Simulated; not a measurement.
**NbTe2: from a first guess to the relaxed fluorite type**

First guess:

```
CELL_PARAMETERS angstrom
0.00000 3.24243 3.24243
3.24243 0.00000 3.24243
3.24243 3.24243 0.00000
ATOMIC_POSITIONS crystal
Nb 0.00000 0.00000 0.00000
Te 0.25000 0.25000 0.25000
Te 0.75000 0.75000 0.75000
```

The calculation used DFT, PBE, PAW with the program's default frozen-core files, scalar-relativistic.

Cell and atoms relax within the symmetry of the start on a 9×9×9 k mesh with 0.03 eV Fermi–Dirac smearing.

The start is built from a prototype, known or not as a phase of this compound; the cutoff is 420 eV.

Spin polarisation is left out, and whether a magnetic state lies lower isn't shown here.

No spin–orbit coupling, which matters for the heavy atoms here.

(1) What is the pressure of the first guess?

(2) What does it relax to?

(3) How much energy does the relaxation release?

Answers

(1) 18.14 GPa.

(2) a = 6.866 Å, b = 6.866 Å, c = 6.866 Å, α = 90.00°, β = 90.00°, γ = 90.00° (conventional cell), 26.97 Å³ per atom:
```cif
data_structure
_symmetry_space_group_name_H-M 'Fm-3m'
_symmetry_Int_Tables_number 225
_cell_length_a 6.8658
_cell_length_b 6.8658
_cell_length_c 6.8658
_cell_angle_alpha 90.000
_cell_angle_beta 90.000
_cell_angle_gamma 90.000
_cell_volume 323.64
loop_
_atom_site_label
_atom_site_type_symbol
_atom_site_symmetry_multiplicity
_atom_site_Wyckoff_symbol
_atom_site_fract_x
_atom_site_fract_y
_atom_site_fract_z
_atom_site_occupancy
Nb1 Nb 4 a 0.00000 0.00000 0.00000 1
Te1 Te 8 c 0.25000 0.75000 0.75000 1
```

(3) 207 meV/atom.

Timing: the run behind this (3 atoms in its input) needed 14 s (wall time) on one thread of Intel Xeon Platinum 8488C (Sapphire Rapids). Launch command: `dft run input.yaml --threads 1 --pin off --max-ram 3072MiB --backend cpu --events-out ev --progress --plain --runs-dir out`. The host was shared, so the time is rough. The program was a development build.
